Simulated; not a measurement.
## What a trial cell of K₂TeBr₆ relaxes into

These are results of an electronic-structure code, DFT PBEsol, scalar-relativistic, plane waves, PAW, not measurements.

The start puts K₂TeBr₆ on the sites of a reported Sc6FeSb2 cell (P-62m, No. 189), with Te in place of Fe, K in place of Sb, Br in place of Sc, at a guessed volume.

Input of the last, converged step (default PAW datasets):

```yaml
crystal:
  lattice:
    - [8.247477343, 0.0, 0.0]
    - [-4.1237386715, 7.1425248961, 0.0]
    - [0.0, 0.0, 4.3425730955]
  atoms:
    - { symbol: K, position: [0.3333333333, 0.6666666667, 0.0] }
    - { symbol: K, position: [0.6666666667, 0.3333333333, 0.0] }
    - { symbol: Te, position: [0.0, 0.0, 0.5] }
    - { symbol: Br, position: [0.2353373174, 0.0, 0.0] }
    - { symbol: Br, position: [0.7646626826, 0.7646626826, 0.0] }
    - { symbol: Br, position: [0.0, 0.2353373174, 0.0] }
    - { symbol: Br, position: [0.6256833648, 0.0, 0.5] }
    - { symbol: Br, position: [0.3743166352, 0.3743166352, 0.5] }
    - { symbol: Br, position: [0.0, 0.6256833648, 0.5] }
basis:
  ecutwfc: 420
kpoints:
  mp_grid: { grid: [6, 6, 6] }
hamiltonian:
  xc: pbesol
scf:
  occupations: { method: gaussian, width: 0.02 }
output:
  forces: true
  stress: true
  eigenvalues: true
  write_density: true
  write_potential: true
  elf: true
  volumetric_format: npy
relax:
  adjacent_minimum: "off"
  f_tol: 0.01
  max_steps: 80
  cell: { stress_tol: 0.05 }
```

Launched as:

```bash
dft run input.yaml --threads 1 --pin off --max-ram 2560MiB --backend cpu --events-out ev --progress --plain --runs-dir out
```

The run took 2.5 min on 1 thread of Arm Neoverse V1 (shared host), peak memory 0.6 GiB.

End of the output:

```
SCF converged after 8 iterations
Free energy (F): -26360.017579 eV
Harris-Foulkes:  -26360.017579 eV  (|F-HF|=0.00e0)
Internal energy: -26360.017579 eV  (E = F + TS)
E sigma→0 (E₀):  -26360.017579 eV
Fermi energy:    4.534075 eV
--- Per-component energies (eV) ---
  E_band       = -574.474831
  E_kinetic    = 1488.588143
  E_local      = -4104.650473  (includes V_loc(G=0)·N_el)
  E_nonlocal   = 141.706936
  E_hartree    = 1730.732850
  E_xc         = -1958.991322
  E_vxc        = -1054.076191  (∫ρ·V_xc dr)
  E_paw        = -19324.683799  (= ΣΔE_a)
  E_vpaw       = -507.508756  (= ΣTr[D̂ρ^β])
  E_aug_tail   = -0.000190  (compensation charges beyond the density's cutoff)
  E_ewald      = -4333.863932
  E_core_change = 1.144207  (= ΣΔE_core)
  E_smearing   =  0.000000  (= −TS)
  E_closure    = 0.000000  (closes the sum)
  Σ components = -26360.017579   (vs F -26360.017579, Δ=0.00e0)
--- Forces (eV/Å), atoms counted from 1 ---
  atom   1  K      0.00000000     0.00000000     0.00000000
  atom   2  K      0.00000000     0.00000000     0.00000000
  atom   3  Te     0.00000000     0.00000000     0.00000000
  atom   4  Br    -0.00247363     0.00000000     0.00000000
  atom   5  Br     0.00123682     0.00214223     0.00000000
  atom   6  Br     0.00123682    -0.00214223     0.00000000
  atom   7  Br     0.00357241     0.00000000     0.00000000
  atom   8  Br    -0.00178621    -0.00309380     0.00000000
  atom   9  Br    -0.00178621     0.00309380     0.00000000
  max |Σ_I F_I| component: 4.60e-17 eV/Å
--- Stress (GPa, compression-positive) ---
       -0.005939       0.000000       0.000000
        0.000000      -0.005939       0.000000
        0.000000       0.000000       0.009062
  P = ⅓ Tr σ = -0.0009 GPa (-0.009 kbar)
--- Relaxed structure (3 steps of the walk, 3 accepted, 1 SCFs on fresh bases) ---
  F+E_penalty+E_count = -26360.01757940 eV   max|allowed force component| = 3.572e-3 eV/Å   (the final SCF, on the basis selected at the relaxed cell)
  cell:  # Å, volume = 256.4344 Å³
    - [8.257701, 0.0, 0.0]
    - [-4.128850, 7.151378, 0.0]
    - [0.0, 0.0, 4.342375]
  atoms:
    - { symbol: K, position: [0.333333, 0.666667, 0.0] }
    - { symbol: K, position: [0.666667, 0.333333, 0.0] }
    - { symbol: Te, position: [0.000000, 0.000000, 0.5] }
    - { symbol: Br, position: [0.235647, 0.000000, 0.0] }
    - { symbol: Br, position: [0.764353, 0.764353, 0.0] }
    - { symbol: Br, position: [0.0, 0.235647, 0.0] }
    - { symbol: Br, position: [0.626536, 0.000000, 0.5] }
    - { symbol: Br, position: [0.373464, 0.373464, 0.5] }
    - { symbol: Br, position: [0.000000, 0.626536, 0.5] }
```

Absolute energies hang on the potentials; compare differences alone.

The result has space group P-62m (No. 189). K is coordinated by 9 Br at 3.23–3.39 Å; around Te lie 9 Br at 2.92–3.08 Å; Br on Wyckoff site f (3 atoms of the primitive cell) is coordinated by 2 Te at 2.92 Å, 2 K at 3.23 Å and 6 Br at 3.37–3.47 Å; Br on Wyckoff site g (3 atoms of the primitive cell) has 1 Te at 3.08 Å, 4 K at 3.39 Å and 4 Br at 3.47 Å.

Against the elements it lies at -0.846 eV/atom. The zero of energy is the elements' standard structures at the same level; no fitted shifts are applied.

Spin–orbit coupling is left out.

A structure relaxed within its symmetry needn't be a true minimum.